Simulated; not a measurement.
# Thickness series of a Mg/GaN/TaN junction, part 2 of 6

Aim: the conductance of Mg/GaN/TaN junctions as the barrier thickens. The lower electrode is Mg hcp(0001), the upper one TaN rock salt(111); the barrier is GaN wurtzite(0001) (whole bilayers). In the first transport cell, after relaxation, the nearest pair of electrode and barrier is Mg–N at 2.45 Å, at a slant, at the lower face and Ta–Ga at 2.92 Å, at a slant, at the upper one. All share a net of side 3.19 Å, which strains the lower electrode by +0.0 %, the upper one by +2.1 % and the barrier by -0.9 %, against typed lattice constants near PBE's. The first steps treat the bulk electrodes alone.

PBE DFT, plane waves, PAW files (the session's first sound run).

So far: Set-up; Layer spacing of the electrode, 2 atoms, electrode Mg hcp(0001); Layer spacing of the electrode, 6 atoms, electrode TaN rock salt(111).

**4. Relaxation**

System of this step: Mg/GaN/TaN. The cell holds 16 atoms: 4 Mg, 6 N, 4 Ga and 2 Ta. Its edges and angles: a = 3.190 Å, b = 3.190 Å, c = 39.595 Å, α = 90.0°, β = 90.0°, γ = 120.0°. Vacuum lies along c.

Tunnelling depends exponentially on distance, so the interfaces are relaxed first. A short slab in vacuum serves: only the barrier and the layers next to it are taken over, and later cells can add or drop layers in the barrier's middle. The dipole correction removes the field that unlike faces would set up across the vacuum.

The input, input.yaml:

```yaml
crystal:
  lattice:
    - [3.19, 0.0, 0.0]
    - [-1.595, 2.7626210381, 0.0]
    - [0.0, 0.0, 39.5949848048]
  atoms:
    - { symbol: Mg, position: [0.33333333, 0.66666667, 0.2020457904] }
    - { symbol: Mg, position: [0.0, 0.0, 0.2675843936] }
    - { symbol: Mg, position: [0.33333333, 0.66666667, 0.3331229969] }
    - { symbol: Mg, position: [0.0, 0.0, 0.3986616001] }
    - { symbol: "N", position: [0.33333333, 0.66666667, 0.4276437583] }
    - { symbol: Ga, position: [0.66666667, 0.33333333, 0.4440277371] }
    - { symbol: "N", position: [0.66666667, 0.33333333, 0.4942452981] }
    - { symbol: Ga, position: [0.33333333, 0.66666667, 0.5106292769] }
    - { symbol: "N", position: [0.33333333, 0.66666667, 0.5608468379] }
    - { symbol: Ga, position: [0.66666667, 0.33333333, 0.5772308167] }
    - { symbol: "N", position: [0.66666667, 0.33333333, 0.6274483777] }
    - { symbol: Ga, position: [0.33333333, 0.66666667, 0.6438323565] }
    - { symbol: Ta, position: [0.66666667, 0.33333333, 0.7026780123] }
    - { symbol: "N", position: [0.0, 0.0, 0.7344367447] }
    - { symbol: Ta, position: [0.33333333, 0.66666667, 0.7661954772] }
    - { symbol: "N", position: [0.66666667, 0.33333333, 0.7979542096] }
kpoints:
  mp_grid: { grid: [8, 8, 1] }
scf:
  occupations: { method: fermi_dirac, width: 0.1 }
  max_iter: 150
hamiltonian:
  xc: pbe
efield:
  axis: 3
  dipole_correction: true
relax:
  f_tol: 0.04
  max_steps: 60
output:
  forces: true
```

On the command line:

```console
$ dft run input.yaml --threads 4 --pin off --max-ram 12288MiB --backend cpu --events-out ev --progress --plain --runs-dir out
```

Numbers of over 12 decimals in the logs are rounded to 6 here.

The log of the run:

```text
[...]
Crystal: 16 atoms, lattice volume = 348.941 Å³
Basis set: ecut = 420 eV, 6889 PW (Γ), exchange–correlation on 48×48×540 points (8 copies of the dense FFT grid, shifted against one another)
Bands: 90, of which v1, the nominal top of the filled ones, is band 74 counted from 1 (73 counted from 0)
Symmetry: 6 space group operations
[...]
k-points: 10 of 64 (time reversal used)
[...]
SCF iter   1: F=—  HF=-44999.291098 eV  |F-HF|=—  |Δ(HF+E_count)|=         —  Δρ=7.20e-3  dr2=8.34e0  ethr=1.77e-3  p=-0.147 e·Å  D=-7.62e-2 V/Å  ΔV_dip=3.02 eV  dr2_dipole=2.54e0  V_vac-E_F(+/−)=6.54/3.53 eV  ⟨swp⟩=10.8  Hψ=4720  notcnv=0  defer=5
efield: sawtooth ramp at fractional position 0.9500 (placed from the atoms, in the widest stretch of the axis that holds none; the zero of the levels goes with the place), width 0.1000; the density the first Hamiltonian is built on has a dipole p = -0.147 e·Å; the dipole correction subtracts the counter field D = -7.62e-2 V/Å, which shifts the + side's vacuum level by +3.02 eV against the − side's; the planar-averaged density in the ramp window peaks in size at 5.2e-5 e/Å³
[...]
SCF iter   2: F=—  HF=-44999.117103 eV  |F-HF|=—  |Δ(HF+E_count)|=   1.74e-1  Δρ=5.66e-3  dr2=3.97e-1  ethr=1.77e-3  p=-0.201 e·Å  D=-1.04e-1 V/Å  ΔV_dip=4.12 eV  dr2_dipole=3.42e-1  V_vac-E_F(+/−)=7.82/3.69 eV  ⟨swp⟩=2.0  Hψ=1165  notcnv=0  defer=19
[...]
SCF iter   6: F=-44999.086523 eV  HF=-44999.086534 eV  |F-HF|=1.16e-5  |Δ(HF+E_count)|=   3.29e-6  Δρ=5.50e-5  dr2=1.58e-5  ethr=2.70e-8  p=-0.183 e·Å  D=-9.48e-2 V/Å  ΔV_dip=3.75 eV  dr2_dipole=2.43e-7  V_vac-E_F(+/−)=7.47/3.71 eV  ⟨swp⟩=4.1  Hψ=4046  notcnv=0
WARN: efield: at this solve's end the planar-averaged density reaches 1.32e-5 e/Å³ inside the ramp window [0.9247, 0.0753] (bound 1e-5 e/Å³), and -4.15e-6 e/Å³ on another of its planes; by the running means of the window's planes the mean density over a ramp is at most 1.27e-5 e/Å³, which is held to the bound (the quickstart, § The vacuum guard, A window that rings); the window's nearer edge stands 5.02 Å from this s [...]
SCF 1 converged in 6 iterations: F = -44999.086523 eV  dr2 = 1.58e-5
[...]
relax step   1: F+E_penalty+E_count = -44999.08652267 eV  Δ(F+E_penalty+E_count) = +0.000e0 eV  max|allowed force component| = 4.818e0 eV/Å  Δτ_max = 0.0000 Å  (6 SCF iters, dr2 threshold 4.00e-5 eV, accepted)
[...]
SCF iter   1: F=—  HF=-45000.799150 eV  |F-HF|=—  |Δ(HF+E_count)|=         —  Δρ=1.29e-2  dr2=1.37e0  ethr=9.23e-4  p=-0.183 e·Å  D=-9.48e-2 V/Å  ΔV_dip=3.75 eV  dr2_dipole=1.07e0  V_vac-E_F(+/−)=7.40/3.65 eV  ⟨swp⟩=1.4  Hψ=3468  notcnv=0  defer=14
efield: sawtooth ramp at fractional position 0.9475 (placed anew in the vacuum of the place that an earlier solve handed on: the zero of the levels moves with the ramp), width 0.1000; the density the first Hamiltonian is built on has a dipole p = -0.183 e·Å; the dipole correction subtracts the counter field D = -9.48e-2 V/Å, which shifts the + side's vacuum level by +3.75 eV against the − side's; the planar-averaged density in the ramp window peaks in size at 1.4e-5 e/Å³
[...]
SCF iter   2: F=—  HF=-45000.701265 eV  |F-HF|=—  |Δ(HF+E_count)|=   9.79e-2  Δρ=1.07e-2  dr2=3.81e-1  ethr=9.23e-4  p=-0.070 e·Å  D=-3.62e-2 V/Å  ΔV_dip=1.43 eV  dr2_dipole=1.07e-3  V_vac-E_F(+/−)=5.11/3.68 eV  ⟨swp⟩=4.2  Hψ=1792  notcnv=0  defer=14
[...]
SCF iter   6: F=-45000.589559 eV  HF=-45000.589576 eV  |F-HF|=1.68e-5  |Δ(HF+E_count)|=   3.56e-6  Δρ=4.33e-5  dr2=1.76e-5  ethr=6.75e-8  p=-0.109 e·Å  D=-5.66e-2 V/Å  ΔV_dip=2.24 eV  dr2_dipole=9.80e-7  V_vac-E_F(+/−)=5.93/3.69 eV  ⟨swp⟩=5.0  Hψ=3399  notcnv=0
SCF 2 converged in 6 iterations: F = -45000.589559 eV  dr2 = 1.76e-5
relax step   2: F+E_penalty+E_count = -45000.58955869 eV  Δ(F+E_penalty+E_count) = -1.503e0 eV  max|allowed force component| = 2.257e0 eV/Å  Δτ_max = 0.1948 Å  (6 SCF iters, dr2 threshold 1.00e-4 eV, accepted)
[...]
SCF iter   1: F=—  HF=-45001.118752 eV  |F-HF|=—  |Δ(HF+E_count)|=         —  Δρ=8.37e-3  dr2=4.25e-1  ethr=2.82e-4  p=-0.109 e·Å  D=-5.66e-2 V/Å  ΔV_dip=2.24 eV  dr2_dipole=1.70e-1  V_vac-E_F(+/−)=6.00/3.76 eV  ⟨swp⟩=1.5  Hψ=3406  notcnv=0  defer=17
efield: sawtooth ramp at fractional position 0.9475 (handed on by an earlier solve), width 0.1000; the density the first Hamiltonian is built on has a dipole p = -0.109 e·Å; the dipole correction subtracts the counter field D = -5.66e-2 V/Å, which shifts the + side's vacuum level by +2.24 eV against the − side's; the planar-averaged density in the ramp window peaks in size at 9.5e-6 e/Å³
[...]
SCF iter   2: F=—  HF=-45001.094440 eV  |F-HF|=—  |Δ(HF+E_count)|=   2.43e-2  Δρ=3.88e-3  dr2=8.40e-2  ethr=2.82e-4  p=-0.073 e·Å  D=-3.77e-2 V/Å  ΔV_dip=1.49 eV  dr2_dipole=4.70e-3  V_vac-E_F(+/−)=5.14/3.65 eV  ⟨swp⟩=2.8  Hψ=1455  notcnv=0  defer=17
[...]
SCF iter   6: F=-45001.072559 eV  HF=-45001.072573 eV  |F-HF|=1.43e-5  |Δ(HF+E_count)|=   2.61e-6  Δρ=4.16e-5  dr2=1.39e-5  ethr=6.76e-8  p=-0.089 e·Å  D=-4.61e-2 V/Å  ΔV_dip=1.83 eV  dr2_dipole=2.68e-6  V_vac-E_F(+/−)=5.50/3.67 eV  ⟨swp⟩=3.0  Hψ=3603  notcnv=0
SCF 3 converged in 6 iterations: F = -45001.072559 eV  dr2 = 1.39e-5
[...]
relax step   3: F+E_penalty+E_count = -45001.07255896 eV  Δ(F+E_penalty+E_count) = -4.830e-1 eV  max|allowed force component| = 6.215e-1 eV/Å  Δτ_max = 0.1941 Å  (6 SCF iters, dr2 threshold 1.00e-4 eV, accepted)
[...]
relax step   4: F+E_penalty+E_count = -45001.16785814 eV  Δ(F+E_penalty+E_count) = -9.530e-2 eV  max|allowed force component| = 2.719e-1 eV/Å  Δτ_max = 0.2000 Å  (7 SCF iters, dr2 threshold 2.93e-5 eV, accepted)
[...]
relax step   5: F+E_penalty+E_count = -45001.16824186 eV  Δ(F+E_penalty+E_count) = -3.837e-4 eV  max|allowed force component| = 4.918e-1 eV/Å  Δτ_max = 0.0622 Å  (6 SCF iters, dr2 threshold 5.61e-6 eV, accepted)
[...]
relax step   6: F+E_penalty+E_count = -45001.17897758 eV  Δ(F+E_penalty+E_count) = -1.074e-2 eV  max|allowed force component| = 7.290e-2 eV/Å  Δτ_max = 0.0271 Å  (5 SCF iters, dr2 threshold 4.63e-5 eV, accepted)
SCF iter   1: F=—  HF=-45001.179534 eV  |F-HF|=—  |Δ(HF+E_count)|=         —  Δρ=4.55e-4  dr2=1.70e-3  ethr=4.94e-5  p=-0.095 e·Å  D=-4.90e-2 V/Å  ΔV_dip=1.94 eV  dr2_dipole=7.15e-4  V_vac-E_F(+/−)=5.60/3.65 eV  ⟨swp⟩=2.6  Hψ=1475  notcnv=0  defer=21
[...]
SCF iter   7: F=-45001.179290 eV  HF=-45001.179290 eV  |F-HF|=1.47e-8  |Δ(HF+E_count)|=   6.48e-8  Δρ=1.50e-6  dr2=1.65e-8  ethr=6.76e-11  p=-0.094 e·Å  D=-4.90e-2 V/Å  ΔV_dip=1.94 eV  dr2_dipole=7.44e-13  V_vac-E_F(+/−)=5.59/3.65 eV  ⟨swp⟩=5.0  Hψ=3244  notcnv=0
[...]
SCF 7 converged in 7 iterations: F = -45001.179290 eV  dr2 = 1.65e-8
relax step   7: F+E_penalty+E_count = -45001.17928960 eV  Δ(F+E_penalty+E_count) = -3.120e-4 eV  max|allowed force component| = 2.359e-2 eV/Å  Δτ_max = 0.0096 Å  (7 SCF iters, accepted)
SCF converged after 7 iterations
Free energy (F): -45001.179290 eV
[...]
Internal energy: -45001.041710 eV  (E = F + TS)
E sigma→0 (E₀):  -45001.110500 eV
Entropy (-TS):   -0.137579 eV (-8.599 meV/atom)
Fermi energy:    5.497703 eV
Dipole field:    D = -0.048985 V/Å  (p = -0.094462 e·Å, saw-weighted, corrected)
Work function:   Φ+ = 5.5929 eV   Φ− = 3.6532 eV
Levels:          The Fermi level and band energies are counted from a zero that moves with the ramp; work functions are not
Vacuum region:   at the solve's end the planar-averaged density reaches 2.00e-5 e/Å³ inside the ramp window [0.9193, 0.0698] (bound 1e-5 e/Å³); by the running means of the window's planes the mean density over a ramp is at most 1.17e-5 e/Å³, which is held to the bound (the quickstart, § The vacuum guard, A window that rings)
[...]
--- Forces (eV/Å), atoms counted from 1 ---
  atom   1  Mg     0.00000000    -0.00000000    -0.00295132
  atom   2  Mg     0.00000000     0.00000000     0.00086653
  atom   3  Mg     0.00000000    -0.00000000    -0.00277476
  atom   4  Mg     0.00000000    -0.00000000     0.00683954
  atom   5  N      0.00000000    -0.00000000    -0.01030684
  atom   6  Ga     0.00000000     0.00000000    -0.00635026
  atom   7  N      0.00000000     0.00000000     0.00934658
  atom   8  Ga    -0.00000000    -0.00000000     0.00992454
  atom   9  N      0.00000000    -0.00000000    -0.02038369
  atom  10  Ga    -0.00000000     0.00000000     0.02359096
  atom  11  N      0.00000000     0.00000000    -0.01360064
  atom  12  Ga     0.00000000    -0.00000000     0.00953979
  atom  13  Ta     0.00000000    -0.00000000     0.00034049
  atom  14  N     -0.00000000     0.00000000     0.00168410
  atom  15  Ta     0.00000000    -0.00000000    -0.01077771
  atom  16  N      0.00000000    -0.00000000     0.00503086
  max |Σ_I F_I| component: 1.82e-5 eV/Å
--- Relaxed structure (7 steps of the walk, 7 accepted, 0 SCFs on fresh bases) ---
  F+E_penalty+E_count = -45001.17928960 eV   max|allowed force component| = 2.359e-2 eV/Å
  atoms:
    - { symbol: Mg, position: [0.333333, 0.666667, 0.194454] }
    - { symbol: Mg, position: [-3.700743414555538e-17, -1.6190752459683098e-17, 0.260178] }
    - { symbol: Mg, position: [0.333333, 0.666667, 0.324000] }
[...]
- { symbol: N, position: [0.333333, 0.666667, 0.428137] }
    - { symbol: Ga, position: [0.666667, 0.333333, 0.448170] }
    - { symbol: N, position: [0.666667, 0.333333, 0.497308] }
    - { symbol: Ga, position: [0.333333, 0.666667, 0.514644] }
    - { symbol: N, position: [0.333333, 0.666667, 0.563920] }
    - { symbol: Ga, position: [0.666667, 0.333333, 0.581262] }
    - { symbol: N, position: [0.666667, 0.333333, 0.630569] }
    - { symbol: Ga, position: [0.333333, 0.666667, 0.649484] }
    - { symbol: Ta, position: [0.666667, 0.333333, 0.706628] }
    - { symbol: N, position: [-3.700743414555504e-17, -1.619075245968242e-17, 0.737600] }
    - { symbol: Ta, position: [0.333333, 0.666667, 0.771373] }
    - { symbol: N, position: [0.666667, 0.333333, 0.793349] }
```

The job ended after 35 s (4 threads of Arm Neoverse V2, shared host; peak memory 1 GiB; 2.3 min of CPU time).

The steps of the relaxation:

| step | energy less that of the first step (eV) | largest force component (eV/Å) |
| --- | --- | --- |
| 1 | 0.0000 | 4.8176 |
| 2 | -1.5030 | 2.2567 |
| 3 | -1.9860 | 0.6215 |
| 4 | -2.0813 | 0.2719 |
| 5 | -2.0817 | 0.4918 |
| 6 | -2.0925 | 0.0729 |
| 7 | -2.0928 | 0.0236 |

Forces are held to the 6 operations that the run works with; a distortion that breaks them can't arise in this run.

The atoms that moved most (Å):

| atom | dx | dy | dz | length |
| --- | --- | --- | --- | --- |
| Mg4 | 0.000 | 0.000 | -0.442 | 0.442 |
| Mg3 | 0.000 | 0.000 | -0.361 | 0.361 |
| Mg1 | 0.000 | 0.000 | -0.301 | 0.301 |
| Mg2 | 0.000 | 0.000 | -0.293 | 0.293 |
| Ga12 | 0.000 | 0.000 | 0.224 | 0.224 |
| Ta15 | 0.000 | 0.000 | 0.205 | 0.205 |
| N16 | 0.000 | 0.000 | -0.182 | 0.182 |
| Ga6 | 0.000 | 0.000 | 0.164 | 0.164 |

Final coordinates:

```cif
data_structure
_symmetry_space_group_name_H-M 'P 1'
_symmetry_Int_Tables_number 1
_cell_length_a 3.1900
_cell_length_b 3.1900
_cell_length_c 39.5950
_cell_angle_alpha 90.000
_cell_angle_beta 90.000
_cell_angle_gamma 120.000
_cell_volume 348.94
loop_
_atom_site_label
_atom_site_type_symbol
_atom_site_fract_x
_atom_site_fract_y
_atom_site_fract_z
_atom_site_occupancy
Mg1 Mg 0.33333 0.66667 0.19445 1
Mg2 Mg 0.00000 0.00000 0.26018 1
Mg3 Mg 0.33333 0.66667 0.32400 1
Mg4 Mg 0.00000 0.00000 0.38751 1
N5 N 0.33333 0.66667 0.42814 1
Ga6 Ga 0.66667 0.33333 0.44817 1
N7 N 0.66667 0.33333 0.49731 1
Ga8 Ga 0.33333 0.66667 0.51464 1
N9 N 0.33333 0.66667 0.56392 1
Ga10 Ga 0.66667 0.33333 0.58126 1
N11 N 0.66667 0.33333 0.63057 1
Ga12 Ga 0.33333 0.66667 0.64948 1
Ta13 Ta 0.66667 0.33333 0.70663 1
N14 N 0.00000 0.00000 0.73760 1
Ta15 Ta 0.33333 0.66667 0.77137 1
N16 N 0.66667 0.33333 0.79335 1
```

This step gave:

```
free energy  : -45001.1793 eV
Fermi energy : 5.498 eV
```

The largest force component on a free atom ends at 0.024 eV/Å. At one or more of this run's solves the program warned of density in the dipole ramp over its bound, where dipole, forces and levels can be off.

(Part 2 of 6 ends here.)

[Logs are printed without paths, hosts, clocks, repeated set-up lines and the standing remarks that a program may print on its own settings, such as how far it seeks lower states.]

[Hosts, paths, dates, database ids (printed as entryN), source tags and the programs' standing remarks are cut or masked in the printed files.]
